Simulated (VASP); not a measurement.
# GaAs in VASP: notebook

One sheet, GaAs, is run at these levels: PBE; tasks: single point.

All numbers are computed with VASP 6.6.1; they aren't measurements. Logs are shortened: lines on timing, memory, paths and dates and some standing lists are left out, and cuts for length are marked.

### Step 1. The cell of the first run

The cell holds a sheet with vacuum, 2 atoms: a = 4.041 Å, b = 4.041 Å, c = 25.063 Å, α = 90.00°, β = 90.00°, γ = 120.00°.

The cell was built by a generator and needn't be a form met in nature.

### Step 2. Single point, PBE (species swapped into a sheet of the buckled-honeycomb type)

INCAR reads:

```
SYSTEM = GaAs
  PREC = Accurate
  ENCUT = 520
  EDIFF = 1E-7
  ISMEAR = 0
  SIGMA = 0.1
  LREAL = .False.
  LASPH = .True.
  NELM = 100
  ALGO = Normal
  ISIF = 2
  LWAVE = .False.
  LCHARG = .False.
  LDIPOL = .True.
  IDIPOL = 3
  DIPOL = 0.5 0.5 0.299
  GGA = PE
  NBANDS = 16
```

KPOINTS reads:

```
Automatic mesh
0
Gamma
  6 6 1
  0 0 0
```

POSCAR reads:

```
GaAs
1.0
    4.0414340299      0.0000000028      0.0000000000
   -2.0207170174      3.4999845362      0.0000000000
    0.0000000000      0.0000000000     25.0628818000
Ga As
1 1
Direct
    0.3333333333      0.6666666667      0.2876960777
    0.6666666667      0.3333333333      0.3107985456
```

Potentials or basis: VASP PAW PBE potentials, release 64 (Ga_d, As).

Launch:

```console
$ cat potpaw_PBE.64/Ga_d/POTCAR potpaw_PBE.64/As/POTCAR > POTCAR
$ mpirun -np 1 vasp_std > vasp.out
```

OUTCAR:

```text
SYSTEM = GaAs
   PREC = Accurate
   ENCUT = 520
   EDIFF = 1E-7
   ISMEAR = 0
   LREAL = .False.
   LASPH = .True.
   NELM = 100
   ISIF = 2
   GGA = PE

 ion  position               nearest neighbor table
   1  0.333  0.667  0.288-   2 2.40   2 2.40   2 2.40
   2  0.667  0.333  0.311-   1 2.40   1 2.40   1 2.40

  LATTYP: Found a hexagonal cell.
 ALAT       =     4.0414340299
 C/A-ratio  =     6.2014823487

  Lattice vectors:

 A1 = (   4.0414340299,   0.0000000028,   0.0000000000)
 A2 = (  -2.0207170174,   3.4999845362,   0.0000000000)
 A3 = (   0.0000000000,   0.0000000000,  25.0628818000)

Analysis of symmetry for initial positions (statically):
=====================================================================
 Subroutine PRICEL returns:
 Original cell was already a primitive cell.

 Routine SETGRP: Setting up the symmetry group for a
 hexagonal supercell.

 Subroutine GETGRP returns: Found  6 space group operations
 (whereof  6 operations were pure point group operations)
 out of a pool of 24 trial point group operations.

The static configuration has the point symmetry C_3v.

Analysis of symmetry for dynamics (positions and initial velocities):
=====================================================================
 Subroutine PRICEL returns:
 Original cell was already a primitive cell.

 Routine SETGRP: Setting up the symmetry group for a
 hexagonal supercell.

 Subroutine GETGRP returns: Found  6 space group operations
 (whereof  6 operations were pure point group operations)
 out of a pool of 24 trial point group operations.

The dynamic configuration has the point symmetry C_3v.

 Subroutine INISYM returns: Found  6 space group operations
 (whereof  6 operations are pure point group operations),
 and found     1 'primitive' translations

----------------------------------------------------------------------------------------

                                     Primitive cell

  volume of cell :     354.5134

  direct lattice vectors                    reciprocal lattice vectors
     4.041434030  0.000000003  0.000000000     0.247436923  0.142857774  0.000000000
    -2.020717017  3.499984536  0.000000000    -0.000000000  0.285715548  0.000000000
     0.000000000  0.000000000 25.062881800     0.000000000  0.000000000  0.039899642
[... 69 lines left out ...]
   NSW    =      0    number of steps for IOM
   IBRION =     -1    ionic relax: 0-MD 1-quasi-New 2-CG
   NFREE  =      0    steps in history (QN), initial steepest desc. (CG)
   ISIF   =      2    stress and relaxation
   ISYM   =      2    0-nonsym 1-usesym 2-fastsym
   POTIM  = 0.5000    time-step for ionic-motion
   TEBEG  =    0.0;   TEEND  =   0.0 temperature during run
   PSTRESS=    0.0 pullay stress
   NELECT =      18.0000    total number of electrons
   NUPDOWN=      -1.0000    fix difference up-down
   EMIN   =  10.00;   EMAX   =-10.00  energy-range for DOS
   EFERMI =   0.00;   METHOD = LEGACY
   ISMEAR =     0;   SIGMA  =   0.10  broadening in eV -4-tet -1-fermi 0-gaus
   EFERMI_NEDOS =   21; number of points for ismear=-14 and -15
   IALGO  =     38    algorithm
   IMIX   =      4    mixing-type and parameters
     AMIX     =   0.40;   BMIX     =  1.00
     AMIX_MAG =   1.60;   BMIX_MAG =  1.00
  volume/ion in A,a.u.               =     177.26      1196.19
  Fermi-wavevector in a.u.,A,eV,Ry     =   0.606208  1.145566  4.999975  0.367488
  Thomas-Fermi vector in A             =   1.660216
   LORBIT       =      0    0 simple, 1 ext, 2 COOP (PROOUT), +10 PAW based schemes
   GGA     = PE    functional components
   LHFCALC =     F    Hartree Fock is set to
   AEXX    =    0.0000 exact exchange contribution
   IVDW    =     0    specifies the selected vdW correction
   LEPSILON=     F    determine dielectric tensor
   LRPA    =     F    only Hartree local field effects (RPA)
 non-spin polarized calculation
 Gauss-broadening in eV      SIGMA  =   0.10
  energy-cutoff  :      520.00
  volume of cell :      354.51
 maximum number of plane-waves:      9597
   NGX = 15   NGY = 15   NGZ = 93

 dipolmoment           0.000000      0.000000     -0.000001 electrons x Angstroem

 number of electron      18.0000001 magnetization

 dipolmoment           0.000000      0.000000      0.058786 electrons x Angstroem

 Free energy of the ion-electron system (eV)
  ---------------------------------------------------
  ext. energy  EPLUGINS =         0.00000000
  ---------------------------------------------------
  free energy    TOTEN  =        -7.45250507 eV

  energy without entropy =       -7.45250507  energy(sigma->0) =       -7.45250507

 E-fermi :  -3.6321     XC(G=0):  -1.7549

 val. band max:       -4.0817086211   @ k =   0.3333   0.3333   0.0000
 cond. band min:      -2.9707589489   @ k =   0.0000   0.0000   0.0000
 fundamental gap:      1.1109496722
 Fermi energy:        -3.6321310952

 k-point     1 :       0.0000    0.0000    0.0000
  band No.  band energies     occupation
      1     -18.5680      2.00000
      2     -18.4679      2.00000
      3     -18.4679      2.00000
      4     -18.4069      2.00000
      5     -18.4069      2.00000
      6     -15.1847      2.00000
[... 110 lines left out ...]
      3     -18.4680      2.00000
      4     -18.4196      2.00000
      5     -18.3797      2.00000
      6     -13.5119      2.00000
[... 8 lines left out ...]
     15       3.8425      0.00000
     16       3.8817      0.00000

------------------------ aborting loop because EDIFF is reached ----------------------------------------

 vacuum level on the upper side and lower side of the slab       (xc-potential included)         0.361        -0.379

  FORCE on cell =-STRESS in cart. coord.  units (eV):
  Direction    XX          YY          ZZ          XY          YZ          ZX
  --------------------------------------------------------------------------------------
  -------------------------------------------------------------------------------------
  Total        0.0946730      0.0946730      0.0133358     -0.0000000      0.0000000      0.0000000
  in kB        0.4278624      0.4278624      0.0602695     -0.0000000      0.0000000      0.0000000
  external PRESSURE =       0.3053314 kB  Pullay stress =       0.0000000 kB

 VOLUME and BASIS-vectors are now :
 -----------------------------------------------------------------------------
  energy-cutoff  :      520.00
  volume of cell :      354.51
      direct lattice vectors                 reciprocal lattice vectors
     4.041434030  0.000000003  0.000000000     0.247436923  0.142857774  0.000000000
    -2.020717017  3.499984536  0.000000000    -0.000000000  0.285715548  0.000000000
     0.000000000  0.000000000 25.062881800     0.000000000  0.000000000  0.039899642

 POSITION                                       TOTAL-FORCE (eV/Angst)
 -----------------------------------------------------------------------------------
     -0.00000      2.33332      7.21049        -0.000000      0.000000     -0.023773
      2.02072      1.16666      7.78951         0.000000      0.000000      0.023773
 -----------------------------------------------------------------------------------
    total drift:                                0.000002     -0.000001      0.000503

  FREE ENERGIE OF THE ION-ELECTRON SYSTEM (eV)
  ---------------------------------------------------
  free  energy   TOTEN  =        -7.4525050653 eV

  energy  without entropy=       -7.4525050653  energy(sigma->0) =       -7.45250507

 vacuum level on the upper side and lower side of the slab         1.426         0.659
```

OSZICAR:

```text
N       E                     dE             d eps       ncg     rms          rms(c)
DAV:   1     0.773298788957E+02    0.77330E+02   -0.70019E+03   264   0.808E+02
DAV:   2    -0.657008956464E-01   -0.77396E+02   -0.71673E+02   288   0.162E+02
DAV:   3    -0.740661972476E+01   -0.73409E+01   -0.73030E+01   264   0.530E+01
[... 15 lines left out ...]
DAV:  19    -0.745249657657E+01   -0.31701E-05   -0.77506E-08   232   0.243E-03    0.398E-04
DAV:  20    -0.745250395112E+01   -0.73746E-05   -0.39115E-07   200   0.166E-03    0.115E-04
DAV:  21    -0.745250432743E+01   -0.37631E-06   -0.41119E-09   232   0.476E-04    0.810E-05
DAV:  22    -0.745250499952E+01   -0.67209E-06   -0.14488E-08   192   0.420E-04    0.361E-05
DAV:  23    -0.745250506528E+01   -0.65764E-07   -0.43533E-10   240   0.268E-04
   1 F= -.74525051E+01 E0= -.74525051E+01  d E =-.522631E-11
```

stdout:

```text
POSCAR found type information on POSCAR GaAs
 POSCAR found :  2 types and       2 ions
 scaLAPACK will be used
 LDA part: xc-table for (Slater+PW92), standard interpolation
 POSCAR, INCAR and KPOINTS ok, starting setup
 FFT: planning ... GRIDC
 FFT: planning ... GRID_SOFT
 FFT: planning ... GRID
 WAVECAR not read
 entering main loop
```

It took 52 s on 1 thread of Intel Xeon 6975P-C (Granite Rapids), shared host; peak memory 0.4 GiB.

Results:

```
Free energy            : -7.4525 eV
Largest force          : 0.024 eV/Å
Band gap on the k mesh : 1.11 eV, indirect (least direct gap 1.24 eV)
```

Forces on the atoms (eV/Å):
```
Ga   0.000  0.000 -0.024
As   0.000  0.000  0.024
```

Levels at points of the mesh, in eV from the valence-band top:
| k point | band 5 | band 6 | band 7 | band 8 | band 9 | band 10 | band 11 | band 12 | band 13 | band 14 |
| --- | --- | --- | --- | --- | --- | --- | --- | --- | --- | --- |
| (0.00, 0.00, 0.00) | -14.33 | -11.10 | -2.48 | -0.13 | -0.13 | 1.11 | 3.40 | 4.89 | 5.01 | 5.01 |
| (0.50, 0.00, 0.00) | -14.29 | -9.69 | -5.90 | -1.53 | -0.50 | 1.75 | 2.68 | 6.35 | 7.13 | 7.81 |

### Step 3. Single point, PBE (species swapped into a sheet of the buckled-honeycomb type)

INCAR reads:

```
SYSTEM = GaAs
PREC = Accurate
ENCUT = 520
EDIFF = 1E-7
ISMEAR = 0
SIGMA = 0.1
LREAL = .False.
LASPH = .True.
NELM = 100
ALGO = Normal
ISIF = 2
LWAVE = .False.
LCHARG = .False.
LDIPOL = .True.
IDIPOL = 3
DIPOL = 0.5 0.5 0.500
GGA = PE
NBANDS = 16
```

KPOINTS is that of step 2.

POSCAR reads:

```
GaAs
1.0
    4.1043668100      0.0000000000      0.0000000000
   -2.0521834100      3.5544859300      0.0000000000
    0.0000000000      0.0000000000     15.0000000000
Ga As
1 1
Direct
    0.3333333300      0.6666666700      0.4789519700
    0.6666666700      0.3333333300      0.5210480300
```

Potentials or basis: VASP PAW PBE potentials, release 64 (Ga_d, As).

Launch:

```console
$ cat potpaw_PBE.64/Ga_d/POTCAR potpaw_PBE.64/As/POTCAR > POTCAR
$ mpirun -np 1 vasp_std > vasp.out
```

Wall time 28 s (1 thread of Intel Xeon 6975P-C (Granite Rapids), shared host); peak memory 0.32 GiB.

Results (log left out):

```
Free energy            : -7.4341 eV
Largest force          : 0.201 eV/Å
Band gap on the k mesh : 0.97 eV, indirect (least direct gap 1.06 eV)
```

Forces in eV/Å, atoms in the order of the input:
```
Ga   0.000  0.000  0.201
As   0.000  0.000 -0.201
```

Levels at points of the mesh, in eV from the valence-band top:
| k point | band 6 | band 7 | band 8 | band 9 | band 10 | band 11 | band 12 | band 13 |
| --- | --- | --- | --- | --- | --- | --- | --- | --- |
| (0.00, 0.00, 0.00) | -10.87 | -2.50 | -0.08 | -0.08 | 0.97 | 3.31 | 4.95 | 4.95 |
| (0.50, 0.00, 0.00) | -9.57 | -5.70 | -1.39 | -0.50 | 1.66 | 2.71 | 6.22 | 7.05 |
